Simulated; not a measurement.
The elements of this relaxed trial crystal are hidden behind letters.

```
lattice vectors (Å)
   3.1777    0.0000    0.0000
   0.0000    3.1777    0.0000
   0.0000    0.0000    6.3567
fractional positions
X 0.0000 0.0000 0.0000
Z 0.5000 0.5000 0.2491
Z 0.0000 0.0000 0.5000
Z 0.5000 0.5000 0.7509
```

All numbers below come from DFT PBE, scalar-relativistic, plane waves, PAW. Settings of the last relaxation (4-atom cell): 420 eV, 12×12×6 k points, Gaussian smearing of 0.10 eV, no spin polarisation.

| Quantity | Value |
| --- | --- |
| Space group | P4/mmm (No. 123) |
| Conventional cell | a = 3.178 Å, c = 6.357 Å |
| Volume per atom | 16.05 Å³ |
| Density | 16.75 g/cm³ |
| Energy over the elements | 0.00 eV/atom |
| Gap on the 12×12×6 mesh of the 4-atom cell | 0 eV (a metal) |

Energies are uncorrected and count from the elements' standard states at the same level.

Q: X is a d-block element of period 5 and Z is a d-block element of period 6. Which elements are they?

A: X = Mo, Z = W, so the formula is MoW3. Density times volume gives a mean mass of 16.75 × 16.05/1.6605 = 161.9 u per atom, and this set has 161.9 u. Mo is surrounded by 8 W at 2.75 Å, 4 Mo at 3.18 Å and 2 W at 3.18 Å; W on a site of symmetry 4mm has 4 Mo at 2.75 Å, 4 W at 2.76 Å and 6 W at 3.17–3.19 Å; W on a site of symmetry 4/mmm is surrounded by 8 W at 2.76 Å, 4 W at 3.18 Å and 2 Mo at 3.18 Å. Other sets within the hints have nearly the same mass, so mass alone doesn't settle it; this one was computed.

These runs have no spin–orbit coupling, which can matter for W. Symmetry constrained the relaxation, so the result can be a saddle point.

Wall times with 4 atoms in the input, where recorded: PBE single point, 15 s; PBE cell relaxation (2 runs), 15 to 55 s each. They ran on one thread of Arm Neoverse V1. Launch command: `dft run input.yaml --threads 1 --pin off --max-ram 2560MiB --backend cpu --events-out ev --progress --plain --runs-dir out`. The times give a sense of scale, and aren't a controlled comparison. The hosts were shared, so the times are rough. The program was a development build.
